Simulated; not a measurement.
Cu started on a Mg site in rocksalt MgS, 64 atoms, charge −1

All numbers come from an electronic-structure code (PAW, plane waves, no spin–orbit coupling) at the single k point (¼, ¼, ¼) without its symmetry partners. The atoms were relaxed with PBEsol in a fixed cell; other functionals are single points on those atoms unless said otherwise. The valence top and gap of the host come from its small cell on a dense mesh, with the band extrema sought between the mesh points, lined up by the mean potential, PBEsol gap 2.73 eV, HSE06 (atoms relaxed with HSE06) gap 3.83 eV. The charge correction uses an assumed dielectric constant of 10.

Cell: a = 10.364 Å, b = 10.364 Å, c = 10.364 Å, α = 90.00°, β = 90.00°, γ = 90.00°.

Nearest atoms after relaxation, from the placed atom (for vacancies from the middle of the vacant sites): S at 2.55 Å, S at 2.58 Å, S at 2.60 Å, S at 2.60 Å, S at 2.60 Å, S at 2.64 Å, Mg at 3.58 Å, Mg at 3.58 Å.

Chemical potentials μ are those of reference phases of the elements at zero temperature by the same functional (the usual solids, diamond for C, grey Sn, and the molecules H2, N2, O2, F2, Cl2, Br2 and S8).

| functional | E(defect) − E(host) − Σ nμ + q·E_VBM (eV) | monopole (eV) | alignment (eV) | formation energy at E_F = VBM (eV) | moment (μB) | wall time, shared host |
| --- | --- | --- | --- | --- | --- | --- |
| PBEsol | 4.47 | 0.20 | -0.10 | 4.57 | 0 (no spin) | 3.6 s on NVIDIA GB200 (relaxation) |

Task: Estimate the formation energy and moment that HSE06 (atoms relaxed with HSE06) gives on these atoms.

Result: 4.89 eV at E_F = VBM (4.77 eV before the monopole term 0.20 eV and the alignment -0.08 eV), moment 0 (no spin).

Task: How does the monopole term follow by hand for this cubic cell?

Result: q²·α·e²/(4πε₀)/(2εL) with the Madelung constant α = 2.837 and e²/4πε₀ = 14.40 eV·Å: 1 × 2.837 × 14.40 / (2 × 10 × 10.364) = 0.20 eV.

HSE06 (atoms relaxed with HSE06) one-electron levels near the gap (the ten most localised at most), from the host's valence top, not corrected for the charge's images:

```csv
level (eV),spin,filling,atoms sharing it,element of the atom with most weight
-0.27,both,2.00,3.5,Cu
-0.27,both,2.00,3.5,Cu
-0.15,both,2.00,27.7,spread
-0.15,both,2.00,28.0,spread
0.68,both,2.00,3.7,Cu
0.68,both,2.00,3.7,Cu
```

All elements are taken at their own reference at once; growth conditions shift these energies, within the limits that competing phases set.

The runs had no spin; a d shell or close levels can favour a state with a moment.

One k point and a cell of this size can leave errors of several tenths of an eV in such numbers.
